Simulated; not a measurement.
**ThB6 (CaB6-type structure)**

Method: r²SCAN, scalar-relativistic; no spin polarisation; PAW, 500 eV, Γ-centred 8×8×8 mesh, 0.05 eV Gaussian smearing. The datasets are the program's generated set soft_2.

```
Th B
1.0
     4.10752    0.00000    0.00000
     0.00000    4.10752    0.00000
     0.00000    0.00000    4.10752
Th B
1 6
Direct
  0.00000 0.00000 0.00000
  0.19757 0.50000 0.50000
  0.80243 0.50000 0.50000
  0.50000 0.50000 0.19757
  0.50000 0.50000 0.80243
  0.50000 0.19757 0.50000
  0.50000 0.80243 0.50000
```

The start was a prototype's sites filled with these elements; the Crystallography Open Database holds the compound in this structure.

The cell has space group Pm-3m (read at 0.01 Å). In it the stress is 0.08, 0.08, 0.08, 0.00, 0.00, 0.00 GPa and the largest force component 0.004 eV/Å. Each change below starts from this cell, without further relaxation. Stress is in GPa, positive in compression, in the order xx, yy, zz, yz, xz, xy; energies are counted from the cell above and are free energies with the smearing's entropy, which match forces and stress in a metal.

Q: One atom was moved along a Cartesian axis, and these forces appeared. Which atom, and about how far?
```tsv
atom	Fx (eV/Å)	Fy	Fz
Th1	0.000	0.014	0.000
B2	0.121	0.224	0.000
B3	-0.121	0.224	0.000
B4	0.000	0.224	0.121
B5	0.000	0.224	-0.121
B6	0.000	1.088	0.000
B7	0.000	-1.999	0.000
```

A: Atom 7 (B) is moved by 0.05 Å along y; the energy changes by 49.2 meV per cell.

Q: What stress follows from an engineering strain of 1 % in yz, atoms carried along?

A: 0.09, 0.11, 0.11, -1.46, 0.00, 0.00 GPa; the energy changes by 3.2 meV per cell.
```
atom  Fx (eV/Å)      Fy      Fz
 Th1      0.000   0.000   0.000
  B2     -0.008   0.000   0.000
  B3      0.008   0.000   0.000
  B4      0.000   0.100  -0.004
  B5      0.000  -0.100   0.004
  B6      0.000  -0.004   0.100
  B7      0.000   0.004  -0.100
```
The change of the stress over the strain gives a clamped-atom stiffness of about 146 GPa for this component.
In a harmonic crystal the energy would rise by V(½Cε² − σ₀ε), with σ₀ the stress of the unstrained cell, = 3.2 meV, which matches.

Q: All atoms and the cell are disturbed at random:
```xyz
7
Lattice="4.1230 -0.0183 0.0492 -0.0183 4.0823 -0.0007 0.0492 -0.0007 4.0351" Properties=species:S:1:pos:R:3 pbc="T T T"
Th    0.0048    0.0104   -0.0397
B     0.8223    2.0068    1.9715
B     3.3019    2.0786    2.0743
B     2.0930    2.0008    0.8425
B     2.0865    1.9944    3.2612
B     2.0896    0.7874    2.0059
B     2.0635    3.3115    2.1350
```
Give the energy change, the stress and the forces.

A: 280.1 meV per cell; stress -0.54, 5.37, 10.63, -3.17, -4.73, 0.12 GPa.
```
atom  Fx (eV/Å)      Fy      Fz
 Th1     -0.067  -0.103   0.339
  B2     -0.145   0.524   1.011
  B3      0.878  -0.432  -0.528
  B4     -0.174   0.582  -0.928
  B5     -0.315   0.551   0.495
  B6     -0.230   0.874   0.587
  B7      0.053  -1.995  -0.976
```

For elements this heavy, spin–orbit coupling would shift levels and gaps; it isn't included here.

Cost: 4 timed runs behind this (r2SCAN single point; inputs of 7 atoms) took 12 to 39 s of wall time each, on 8 threads (processor not recorded). The program was a development build.
